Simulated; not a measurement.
# TiSe2 (fluorite type): how the settings move a single-point run

How sensitive is a single-point run of TiSe2 (fluorite type) to its settings? A reference run comes first, then one run with altered input.

Computed with an electronic-structure code (reference: DFT, PBE, all-electron LAPW, scalar-relativistic, unless a step's input says otherwise).

**1. Starting point**

It takes space group Fm-3m (No. 225, cubic). The conventional cell has a = 6.342 Å, b = 6.342 Å, c = 6.342 Å, α = 90.00°, β = 90.00°, γ = 90.00°. Ti (site symmetry m-3m) is surrounded by 8 Se at 2.75 Å. Around Se (site symmetry -43m) lie 4 Ti at 2.75 Å.

As a file:

```cif
data_structure
_symmetry_space_group_name_H-M 'P 1'
_symmetry_Int_Tables_number 1
_cell_length_a 4.4847
_cell_length_b 4.4847
_cell_length_c 4.4847
_cell_angle_alpha 60.000
_cell_angle_beta 60.000
_cell_angle_gamma 60.000
_cell_volume 63.78
loop_
_atom_site_label
_atom_site_type_symbol
_atom_site_fract_x
_atom_site_fract_y
_atom_site_fract_z
_atom_site_occupancy
Ti1 Ti 0.00000 0.00000 0.00000 1
Se1 Se 0.25000 0.25000 0.25000 1
Se2 Se 0.75000 0.75000 0.75000 1
```

**2. Baseline**

input.yaml reads:

```yaml
crystal:
  lattice:
    - [0.0, 3.1711911939, 3.1711911939]
    - [3.1711911939, 0.0, 3.1711911939]
    - [3.1711911939, 3.1711911939, 0.0]
  atoms:
    - { symbol: Ti, position: [0.0, 0.0, 0.0] }
    - { symbol: Se, position: [0.25, 0.25, 0.25] }
    - { symbol: Se, position: [0.75, 0.75, 0.75] }
kpoints:
  mp_grid: { grid: [11, 11, 11] }
  band_path:
    path:
      - [0.0, 0.0, 0.0]
      - [0.5, 0.0, 0.5]
      - [0.625, 0.25, 0.625]
      - [0.375, 0.375, 0.75]
      - [0.0, 0.0, 0.0]
      - [0.5, 0.5, 0.5]
      - [0.5, 0.25, 0.75]
      - [0.5, 0.0, 0.5]
    npoints: 14
scf:
  occupations: { method: fermi_dirac, width: 0.03 }
hamiltonian:
  xc: pbe
  pseudopotentials: { kind: all_electron, lapw: { basis_error: 0.001 } }
output:
  forces: true
  stress: true
  eigenvalues: true
  populations: true
  dos: { projected: true, de: 0.2, e_range: [-14, 8] }
```

Started as:

```console
$ dft run input.yaml --threads 1 --pin off --max-ram 3072MiB --backend cpu --events-out ev --progress --plain --runs-dir out
```

**3. Changed: dispersion d4, accuracy low**

Changes to input.yaml since step 2:

```diff
@@ -27,2 +27,3 @@
   pseudopotentials: { kind: all_electron, lapw: { basis_error: 0.001 } }
+  dispersion: d4
 output:
@@ -32,2 +33,2 @@
   populations: true
-  dos: { projected: true, de: 0.2, e_range: [-14, 8] }
+accuracy: low
```

Q: Predict the outcome of this session. Wanted: for each run, ending; energy change; pressure; gap; force.

The runs gave:

| run | ending | energy change | pressure (GPa) | gap (eV) | force (eV/Å) | cycles | time |
| --- | --- | --- | --- | --- | --- | --- | --- |
| reference | converged | 0 | 0.0 | 0.00 | 0.00 | 8 | 33 s |
| 1: dispersion d4, accuracy low | converged | -343.9 meV/atom (offset of the dispersion model) | -2.6 | 0.00 | 0.00 | 8 | 34 s |

Times don't compare one to one where runs were asked for different outputs or read a saved state (see the inputs); cycles may leave out searches for a lower state.

Residual by cycle in the longest SCF loop of each run; runs are numbered as in the table. The quantity is the density residual dr2, in eV.

| cycle | reference | run 1 |
| --- | --- | --- |
| 1 | 1.1 | 1.1 |
| 2 | 0.233 | 0.233 |
| 3 | 0.037 | 0.037 |
| 4 | 9.3e-4 | 9.3e-4 |
| 5 | 2.9e-5 | 2.9e-5 |
| 6 | 4.1e-6 | 4.1e-6 |
| 7 | 3.7e-7 | 3.7e-7 |
| 8 | 5.0e-9 | 5.0e-9 |

**Reading.** The energy moves by -343.9 meV/atom, nearly all of it the dispersion term itself (-343.9 meV/atom); that offset belongs to the model and is no gain or loss of stability; the pressure goes from 0.0 to -2.6 GPa. The reference has no spin polarisation; with Ti present, a magnetic state may lie lower.

Of two timed runs behind this (inputs of 3 atoms), the shorter needed 33 s of wall time and the longer 34 s, on one thread of Arm Neoverse V2. The hosts were shared, so the times are rough. The program was a development build.
